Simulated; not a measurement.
**Property card for Sn3GeO4**

These are results of an electronic-structure code, DFT PBE, scalar-relativistic, plane waves, PAW, not measurements.

Cutoff 420 eV; k points 8×8×4 on the computed 8-atom cell (Γ-centred); Gaussian smearing, width 0.02 eV; no spin polarisation.

The structure is relaxed at this level of theory with its symmetry kept, and needn't be the ground state of this composition.

```cif
data_structure
_symmetry_space_group_name_H-M 'P4mm'
_symmetry_Int_Tables_number 99
_cell_length_a 3.8106
_cell_length_b 3.8106
_cell_length_c 9.8979
_cell_angle_alpha 90.000
_cell_angle_beta 90.000
_cell_angle_gamma 90.000
_cell_volume 143.72
loop_
_atom_site_label
_atom_site_type_symbol
_atom_site_symmetry_multiplicity
_atom_site_Wyckoff_symbol
_atom_site_fract_x
_atom_site_fract_y
_atom_site_fract_z
_atom_site_occupancy
Sn1 Sn 1 b 0.50000 0.50000 0.12430 1
Sn2 Sn 1 b 0.50000 0.50000 0.60922 1
Sn3 Sn 1 a 0.00000 0.00000 0.88575 1
Ge1 Ge 1 a 0.00000 0.00000 0.39181 1
O1 O 2 c 0.00000 0.50000 0.00451 1
O2 O 2 c 0.00000 0.50000 0.48994 1
```

```json
{
  "Space group": "P4mm (No. 99)",
  "Volume per atom": "17.97 Å³",
  "Formation energy from the elements' standard states (uncorrected)": "-1.197 eV/atom",
  "Kohn–Sham band gap": "0.80 eV",
  "Orbital (Löwdin) character of the top 1 eV of the valence band": "O 2p 42 %, Sn 5s 28 %, Sn 5p 16 %, Ge 4s 8 %",
  "Orbital (Löwdin) character of the lowest 1 eV of the conduction band": "Sn 5p 52 %, Ge 4p 16 %, O 2s 9 %, O 2p 8 %, unprojected 6 %",
  "Bader charge by site (e)": "Sn (1 in the cell) 1.30, Sn (1 in the cell) 1.26, Sn (1 in the cell) 1.27, Ge (1 in the cell) 1.19, O (2 in the cell) -1.27, O (2 in the cell) -1.24"
}
```

The cell holds layers, chains or molecules and no dispersion correction was added, so their binding is poorly described.

Another cell of Sn3GeO4 relaxed alike, in Cm, lies 15 meV/atom lower, so this cell isn't the stable form at this level.

The cell was found from a structure generator's guess, not taken from experiment. Kohn–Sham gaps at this level usually fall short of measured ones. Löwdin shares on free-atom orbitals overweight diffuse shells in the empty bands.

Wall times with 8 atoms in the input, where recorded: PBE single point, 4.3 min; PBE cell relaxation (2 runs), 2.9 to 9.8 min each. They ran on one thread of Arm Neoverse V2. Launch command: `dft run input.yaml --threads 1 --pin off --max-ram 2560MiB --backend cpu --events-out ev --progress --plain --runs-dir out`. The times give a sense of scale, and aren't a controlled comparison. The hosts were shared, so the times are rough. The program was a development build.
